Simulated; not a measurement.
The system is HgO.

```
CELL_PARAMETERS angstrom
3.38139 0.00000 0.00000
0.00000 3.38139 0.00000
0.00000 0.00000 3.38139
ATOMIC_POSITIONS crystal
Hg 0.50000 0.50000 0.50000
O 0.00000 0.00000 0.00000
```

The cell was built by a generator and needn't be a form met in nature.

| Quantity | Value |
| --- | --- |
| Program | unnamed code |
| Task | relaxation of cell and atoms |
| Functional | RPBE |
| Dispersion | D3(BJ) |
| Potentials or basis | built-in PAW |
| Cutoff | 420 eV (not typed: the program's choice for these potentials) |
| k mesh | 8 × 8 × 8 |
| Occupations | fermi-dirac, width 0.05 eV |
| Spin | no spin polarisation |

At the start: volume 19.33 Å³/atom.

How do energy, volume and symmetry change on relaxing?

It ends after 8 steps and the volume is 12.21 Å³/atom (-36.8 %); space group Pm-3m (No. 221, to 0.05 Å).

Step by step:
| step | energy change (eV) | largest force (eV/Å) | volume (Å³) |
| --- | --- | --- | --- |
| 1 | 0.0000 | 0.0000 | 38.66 |
| 2 | -0.7680 | 0.0000 | 33.28 |
| 3 | -1.4533 | 0.0000 | 28.42 |
| 4 | -1.7222 | 0.0000 | 24.06 |
| 5 | -1.7252 | 0.0000 | 24.48 |
| 6 | -1.7189 | 0.0000 | 24.48 |
| 7 | -1.7192 | 0.0000 | 24.42 |
| 8 | -1.7189 | 0.0000 | 24.42 |

Final structure:
```
Hg O
1.0
     2.90122    0.00000    0.00000
     0.00000    2.90122    0.00000
     0.00000    0.00000    2.90122
Hg O
1 1
Direct
  0.50000 0.50000 0.50000
  0.00000 0.00000 0.00000
```

Caveat: the volume moved by over 15 %; the plane-wave basis is chosen anew once the cell has moved, so the energies of steps on either side of that aren't comparable; the pressure holds a Pulay correction of +0.4 GPa for the finite cutoff; pairwise dispersion overbinds metals, which lowers pressure and volume; the PAW data sets come from PBE, with cores solved anew for the run's functional, which leaves a small shift of forces and pressure.

Run time: the RPBE+D3(BJ) cell relaxation behind this (2 atoms in its input) took 5.6 s (wall time) on 2 threads of Arm Neoverse V2, with a peak memory of 0.31 GiB. Command: `dft run input.yaml --threads 2 --pin off --max-ram 5632MiB --backend cpu --events-out ev --progress --plain --runs-dir out`. The host was shared with other jobs. The program was a development build.
